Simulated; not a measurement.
Nb₅As₄Pd₄, a cell with a point defect

```xyz
13
Lattice="0.0045 -0.0090 3.7373 5.1483 -5.1920 1.8873 5.1219 5.1701 -1.8748" Properties=species:S:1:pos:R:3 pbc="T T T"
As    5.7799   -2.7634    1.7911
As    7.7763    0.6217    0.0995
As    4.4134    2.7939    1.8453
Nb    2.5582   -0.6815    3.7211
Nb    8.3518   -1.2253    1.9945
Nb    6.2963    3.3006   -0.1846
Nb    2.0051    1.2090    1.8989
As    3.9186   -3.3142    3.7634
Pd    4.1891    1.2221   -0.0102
Pd    4.0728   -1.0128    1.8003
Pd    6.0719   -1.0650    3.8061
Pd    6.3504    0.9073    1.7693
Nb    5.1491    5.0667    1.8839
```

Single point with PBE, no spin polarisation. Cutoff 420 eV, PAW datasets, 5×3×3 (shifted by 0.5, 0, 0 steps) k mesh, fermi-dirac filling (width 0.1 eV).

Task: What is the formation energy?

Result: 0.12 eV an atom against the elements' usual phases (free molecules for gases, crystals otherwise, with no correction for O₂ or N₂), so at this geometry it isn't bound against them. Relaxing would lower it.

Task: Which atom feels the largest force, and which way?

Result: The largest is on Nb13: 4.61 eV/Å, components (-1.32, 4.41, -0.17). It makes 145° with the line to a nearest neighbour, As3 at 2.39 Å, pointing away from it.

Task: Is there a gap?

Result: It is a metal, with about 8.6 states/eV a cell as the mean within 0.25 eV of the Fermi level, mostly Nb d (63 %) and Pd d (15 %).

Task: What does the stress say?

Result: The pressure is 28.8 GPa (compression positive), so with the atoms held at these fractions the cell would first expand; the forces are large, so a full relaxation may end otherwise. The principal stresses 24.3, 30.0, 32.1 GPa differ, so its shape would change too.

Origin: a cell with a point defect, so it need not be a known compound. Caveats: many states at the Fermi level without spin polarisation, so a magnetic state may lie lower; the k mesh is coarse if the cell is a metal; atoms or cell far from equilibrium.

The run behind this (13 atoms in its input) took 72 s of wall time on 2 threads (processor not recorded). The program was a development build.
